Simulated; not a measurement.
Theory: DFT PBE, scalar-relativistic, plane waves, PAW. All cells share a 420 eV cutoff and Γ-centred k meshes spaced at most about 0.3 Å⁻¹ (about 0.25 or finer for metals, 2π included). No spin polarisation.

The zero of energy is the elements' standard structures at the same level (N₂ as a molecule); no fitted shifts are applied.

These are static total energies at zero pressure. Only the structures computed here compete, so a lower one can exist. Kohn–Sham gaps at this level usually fall short of measured ones.

A search for Li₄SiN₂ gave 7 distinct relaxed structures. Coordination counts Li or Si atoms around N (for each partner element, those within 1.25 times its shortest distance or 1.15 times the sum of covalent radii, where it is the nearest in units of that sum or under 1.3; a plus sign parts groups by distance over the sum of covalent radii; a slash parts the counts of unlike sites). Cells relaxed within their symmetry can be saddle points.

Task: Which structure of Li₄SiN₂ came out lowest?

Result: The one with space group Cm (No. 8), reached from: a relaxed cell, shaken at random and relaxed again. It has a = 9.432 Å, b = 3.849 Å, c = 6.009 Å, β = 122.6°, 13.1 Å³/atom, a gap of 0.77 eV on the mesh. Li on its first site has 2 N at 1.90–1.96 Å and 1 Si at 2.61 Å; around Li on its second site lie 2 N at 2.08–2.11 Å and 1 Si at 2.43 Å; Si is surrounded by 2 N at 1.70–1.71 Å, 1 Li at 2.43 Å and 1 Li at 2.61 Å; N on its first site is surrounded by 1 Si at 1.71 Å and 5 Li at 1.96–2.08 Å; 3 more sites not described. Its energy over the elements is −0.559 eV/atom. Whether it is stable depends on the other phases of the system, which aren't compared here. An observed structure of this formula, if there is one, may be missing.

```
Li Si N
1.0
     4.71595   -1.92447    0.00000
     4.71595    1.92447    0.00000
    -3.23634    0.00000    5.06278
Li Si N
4 1 2
Direct
  0.12435 0.12435 0.56186
  0.30142 0.30142 0.08429
  0.80104 0.80104 0.44761
  0.46281 0.46281 0.68850
  0.03869 0.03869 0.06940
  0.23112 0.23112 0.35843
  0.04200 0.04200 0.78990
```

Task: How much higher is the Cm structure with 12.2 Å³/atom and coordination N 6/7 (reached from: a relaxed cell, shaken at random and relaxed again)?

Result: 58 meV/atom. Its gap on the mesh is 0.13 eV.

Task: How much higher is the Cm structure with 14.0 Å³/atom and coordination N 6/6+1 (reached from: Zr2FeS4 type (Cm))?

Result: 80 meV/atom. It has no gap on its mesh.

Some types were kept out of the candidates beforehand, so the set may lack a known form.
